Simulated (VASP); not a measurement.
Crystal: SiO2.

```
CELL_PARAMETERS angstrom
4.91300 0.00000 0.00000
-2.45650 4.25478 0.00000
0.00000 0.00000 5.40500
ATOMIC_POSITIONS crystal
Si 0.46970 0.00000 0.33333
Si 0.00000 0.46970 0.66667
Si 0.53030 0.53030 0.00000
O 0.41350 0.26690 0.21423
O 0.73310 0.14660 0.54757
O 0.85340 0.58650 0.88090
O 0.26690 0.41350 0.78577
O 0.14660 0.73310 0.45243
O 0.58650 0.85340 0.11910
```

The cell comes from a database or a generator and needn't be the stable form of this composition.

* Program: VASP 6.6.1
* Task: relaxation of cell and atoms
* Functional: PBE
* Potentials or basis: VASP PAW PBE potentials, release 64 (Si, O)
* Cutoff: 600 eV
* k mesh: 5 × 5 × 4
* Occupations: gaussian, width 0.05 eV
* Spin: no spin polarisation

At the start: pressure 7.4 GPa; volume 12.55 Å³/atom.

How do energy, volume and symmetry change on relaxing?

Over 22 steps the energy falls by 12.0 meV/atom and the volume is 13.33 Å³/atom (+6.2 %); space group P3_121 (No. 152, to 0.05 Å).

Step by step:
```tsv
step	energy change (eV)	largest force (eV/Å)	pressure (GPa)	volume (Å³)
1	0.0000	0.4120	7.43	112.98
2	0.1055	0.7419	-8.71	122.77
3	-0.0957	0.1298	0.15	116.83
4	-0.0957	0.1216	0.27	116.75
5	-0.0931	0.2831	-0.16	117.16
6	-0.0969	0.0629	0.12	116.90
7	-0.0978	0.0536	0.03	117.09
8	-0.0994	0.0467	-0.23	117.67
9	-0.1001	0.0418	0.23	117.55
10	-0.1001	0.0445	0.33	117.52
11	-0.1006	0.0421	0.35	117.60
12	-0.1020	0.0404	0.37	117.84
13	-0.1040	0.0576	0.41	118.32
14	-0.1052	0.1234	0.44	119.27
15	-0.1059	0.0855	0.28	119.48
16	-0.1064	0.0777	0.04	119.79
17	-0.1066	0.0653	0.02	119.83
18	-0.1072	0.0421	-0.11	119.93
19	-0.1074	0.0612	-0.36	120.14
20	-0.1075	0.0553	-0.29	120.09
21	-0.1077	0.0313	-0.22	120.06
22	-0.1079	0.0173	-0.10	120.00
```

Final structure:
```yaml
crystal:
  lattice:
    - [5.01901, 0.00000, 0.00000]
    - [-2.50951, 4.34659, 0.00000]
    - [0.00000, 0.00000, 5.50076]
  atoms:
    - { symbol: Si, position: [0.47549, 0.00000, 0.33333] }
    - { symbol: Si, position: [0.00000, 0.47549, 0.66667] }
    - { symbol: Si, position: [0.52451, 0.52451, 0.00000] }
    - { symbol: O, position: [0.41480, 0.25756, 0.20659] }
    - { symbol: O, position: [0.74244, 0.15724, 0.53993] }
    - { symbol: O, position: [0.84276, 0.58520, 0.87326] }
    - { symbol: O, position: [0.25756, 0.41480, 0.79341] }
    - { symbol: O, position: [0.15724, 0.74244, 0.46007] }
    - { symbol: O, position: [0.58520, 0.84276, 0.12674] }
```

The PBE cell relaxation behind this (9 atoms in its input) took 5.7 min on one MPI rank of AMD EPYC 9R45 (Zen 5). Command: `mpirun -np 1 vasp_std > vasp.out`. The host was shared, so the time is rough.
